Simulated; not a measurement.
An input:

```yaml
crystal:
  lattice:
    - [0.0, 3.6011590225, 3.6011590225]
    - [3.6011590225, 0.0, 3.6011590225]
    - [3.6011590225, 3.6011590225, 0.0]
  atoms:
    - { symbol: Tl, position: [0.125, 0.125, 0.125] }
    - { symbol: Tl, position: [0.875, 0.875, 0.875] }
hamiltonian:
  xc: blyp
  pseudopotentials:
    kind: paw
    paw:
      Tl: "pseudopotentials/Tl.paw"
basis:
  ecutwfc: 420
  fft_grid_basis: typed
kpoints:
  mp_grid: { grid: [8, 8, 8], shift: [0, 0, 0] }
magnetization:
  spin_polarized: false
scf:
  occupations: { method: fermi_dirac, width: 0.1 }
  lower_state_search: "off"
output:
  stress: true
  write_density: true
  write_potential: true
  elf: true
  volumetric_format: npy
```

and its output:

```
Engine: dft, aarch64-unknown-linux-gnu
Pseudopotentials: kind: paw
Pseudopotential: Tl, paw, valence charge 13, recommended cutoff 420 eV (normal) 
Functional definition: BLYP
  parameter beta = 0.0042
  parameter a = 0.04918
  parameter b = 0.132
  parameter c = 0.2533
  parameter d = 0.349
  exchange = b88_x(beta = beta)
  correlation = lyp_c(a = a, b = b, c = c, d = d)
Crystal: 2 atoms, lattice volume = 93.402 Å³
Basis set: ecut = 420 eV, 1837 PW (Γ), exchange–correlation on 72×72×72 points (8 copies of the dense FFT grid, shifted against one another)
Bands: 17, of which v1, the nominal top of the filled ones, is band 13 counted from 1 (12 counted from 0)
Symmetry: 48 space group operations
Space group: Fd-3m (ITA 227), of the structure as read, at distance tolerance 4.5e-5 Å
k-points: 29 of 512
Non-local potential: Tl, projectors of the file, l = 0: 2, l = 1: 2, l = 2: 2, l = 3: 1
PAW form: soft (Blöchl's): semilocal exchange-correlation on the pseudo side does not see the compensation charge
PAW frozen core: Tl, regenerated for the run's functional, and the local potential with it (the file was generated under x = pbe(κ = 0.804, μ = 0.2195149727645171), c = pbe(β = 0.06672455060314922))
PAW one-centre angular grid: Tl, 590 points (default); XC on 64 Gauss nodes
Initial density: superposition of atomic densities (neutral atoms: chi_scale 0, normalization atom), corrected by the library's trained network
Initial wavefunctions: pseudopotential atomic-orbital guess
Functional: x = b88, c = lyp
SCF iter   1: F=—  HF=-22943.667952 eV  |F-HF|=—  |Δ(HF+E_count)|=         —  Δρ=4.19e-3  dr2=1.08e-2  ethr=1.77e-3  ⟨swp⟩=5.7  Hψ=2471  notcnv=0
SCF iter   2: F=—  HF=-22943.667029 eV  |F-HF|=—  |Δ(HF+E_count)|=   9.23e-4  Δρ=2.58e-3  dr2=5.75e-3  ethr=4.15e-5  ⟨swp⟩=2.0  Hψ=1102  notcnv=0
SCF iter   3: F=—  HF=-22943.664411 eV  |F-HF|=—  |Δ(HF+E_count)|=   2.62e-3  Δρ=3.91e-4  dr2=8.16e-5  ethr=2.21e-5  ⟨swp⟩=2.0  Hψ=844  notcnv=0
SCF iter   4: F=—  HF=-22943.664516 eV  |F-HF|=—  |Δ(HF+E_count)|=   1.05e-4  Δρ=5.69e-5  dr2=2.62e-6  ethr=3.14e-7  ⟨swp⟩=2.0  Hψ=871  notcnv=0
iter 5 did not close the SCF: its close was put off for the readings that it lacked (scf_convergence_deferred on its scf_iter line)
SCF iter   5: F=-22943.664521 eV  HF=-22943.664521 eV  |F-HF|=2.77e-8  |Δ(HF+E_count)|=   4.66e-6  Δρ=6.39e-6  dr2=3.43e-8  ethr=1.01e-8  ⟨swp⟩=3.0  Hψ=910  notcnv=0
SCF iter   6: F=-22943.664521 eV  HF=-22943.664521 eV  |F-HF|=7.97e-10  |Δ(HF+E_count)|=   4.47e-8  Δρ=4.25e-7  dr2=1.80e-10  ethr=1.32e-10  ⟨swp⟩=5.3  Hψ=3012  notcnv=0
SCF 1 converged in 6 iterations: F = -22943.664521 eV  dr2 = 1.80e-10
SCF converged after 6 iterations
Free energy (F): -22943.664521 eV
Harris-Foulkes:  -22943.664521 eV  (|F-HF|=7.97e-10)
Internal energy: -22943.596370 eV  (E = F + TS)
E sigma→0 (E₀):  -22943.630446 eV
Entropy (-TS):   -0.068150 eV (-34.075 meV/atom)
Fermi energy:    5.213886 eV
--- Per-component energies (eV) ---
  E_band       = -118.732516
  E_kinetic    = 664.893852
  E_local      = -2554.052252  (includes V_loc(G=0)·N_el)
  E_nonlocal   = 630.952363
  E_hartree    = 978.218392
  E_xc         = -454.874296
  E_vxc        = -276.492449  (∫ρ·V_xc dr)
  E_paw        = -20388.338260  (= ΣΔE_a)
  E_vpaw       = -540.471316  (= ΣTr[D̂ρ^β])
  E_aug_tail   = 0.000060  (compensation charges beyond the density's cutoff)
  E_ewald      = -1820.106928
  E_core_change = -0.289301  (= ΣΔE_core)
  E_smearing   = -0.068150  (= −TS)
  E_closure    = 0.000000  (closes the sum)
  Σ components = -22943.664521   (vs F -22943.664521, Δ=0.00e0)
--- Stress (GPa, compression-positive) ---
        1.034319       0.000000       0.000000
       -0.000000       1.034319       0.000000
       -0.000000       0.000000       1.034319
  P = ⅓ Tr σ = 1.0343 GPa (10.343 kbar)
--- Band table (eV; the first three rows and the last of 29) ---
  k-point 0: bands = ["-6.5626", "-6.5626", "-6.5626", "-6.4970", "-6.4970", "-6.0384", "-6.0384", "-6.0384", "-5.9828", "-5.9828", "-3.2761", "3.3395", "7.2636", "7.2636", "7.2636", "8.8891", "8.8891"]
  k-point 1: bands = ["-6.5812", "-6.5812", "-6.5607", "-6.4705", "-6.4705", "-6.0580", "-6.0580", "-6.0522", "-5.9670", "-5.9670", "-3.1471", "2.9083", "6.8813", "6.9926", "6.9926", "9.1971", "9.2093"]
  k-point 2: bands = ["-6.6018", "-6.6018", "-6.5559", "-6.4333", "-6.4333", "-6.0845", "-6.0839", "-6.0839", "-5.9476", "-5.9476", "-2.7815", "1.9267", "6.2980", "6.5547", "6.5547", "9.6807", "9.6807"]
  k-point 28: bands = ["-6.6618", "-6.6618", "-6.3976", "-6.3976", "-6.2600", "-6.2600", "-6.1964", "-6.1964", "-5.8722", "-5.8722", "-0.7619", "-0.7619", "4.4805", "4.4805", "9.2039", "9.2039", "10.5791"]
```

Cost: the BLYP equation of state behind this (2 atoms in its input) took 1.6 s (wall time) on 2 threads of Arm Neoverse V2. The host was shared, and the program was a development build.
